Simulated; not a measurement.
Computed with DFT PBE, scalar-relativistic, plane waves, PAW. Settings: cutoff 420 eV, Γ-centred meshes spaced at most about 0.3 Å⁻¹ (2π included), Gaussian smearing. No spin polarisation.

Each guess is relaxed in cell and atoms at zero pressure, on a coarse mesh first where it starts far from rest and then on a converged one. The steps can't lower the symmetry of the start, but it can rise. Energies are static (0 K, no zero-point motion).

Two unrelaxed guesses for ScAl3N4:

A.

```
Sc Al N
1.0
     3.35122    0.00000    0.00000
     0.00000    3.35122    0.00000
     0.00000    0.00000    9.47868
Sc Al N
1 3 4
Cartesian
  1.6756 1.6756 0.0000
  0.0000 0.0000 7.1090
  0.0000 0.0000 2.3697
  1.6756 1.6756 4.7393
  0.0000 0.0000 0.0000
  1.6756 1.6756 2.3697
  0.0000 0.0000 4.7393
  1.6756 1.6756 7.1090
```

B.

```
Sc Al N
1.0
     3.35122    0.00000    0.00000
     0.00000    3.35122    0.00000
     0.00000    0.00000    9.47868
Sc Al N
1 3 4
Direct
  0.50000 0.50000 0.50000
  0.00000 0.00000 0.75000
  0.50000 0.50000 0.00000
  0.00000 0.00000 0.25000
  0.50000 0.00000 0.87500
  0.00000 0.50000 0.12500
  0.50000 0.00000 0.37500
  0.00000 0.50000 0.62500
```

Task: Do they relax into the same structure? If not, which is lower?

Result: No. B ends lower, by 78 meV/atom. A: P4/mmm at 13.3 Å³/atom → P4/mmm at 9.3 Å³/atom; B: P-4m2 at 13.3 Å³/atom → P-4m2 at 11.6 Å³/atom. Counting N atoms around Al and Sc (those within 1.25 times the shortest such distance or 1.15 times the sum of covalent radii, 1.27 where that leaves under three), the end of A has Sc 6, Al 6 and the end of B has Sc 4, Al 4. End of A. Conventional cell: a = 2.995 Å, c = 8.329 Å. Around Sc lie 6 N at 2.12–2.20 Å, 4 Sc at 3.00 Å and 8 Al at 3.04 Å; Al on a site of symmetry 4/mmm is surrounded by 2 N at 1.97 Å and 4 N at 2.12 Å; around N on a site of symmetry 4mm lie 1 Al at 1.97 Å, 4 Al at 2.12 Å and 1 Sc at 2.20 Å; 3 more sites not described. End of B. Conventional cell: a = 3.194 Å, c = 9.088 Å. Around Sc lie 4 N at 2.07 Å; around Al on a site of symmetry 2mm lie 4 N at 1.92–1.93 Å; N on its first site has 4 Al at 1.92 Å; 2 more sites not described.

Ends held by symmetry can be saddle points. Neither end is the lowest form computed: that has Sc and Al ordered on wurtzite sites, space group Pmn2_1 (No. 31) and lies 53 meV/atom below the better end. Some candidate types were left out of the draw beforehand, so a known form may be missing.
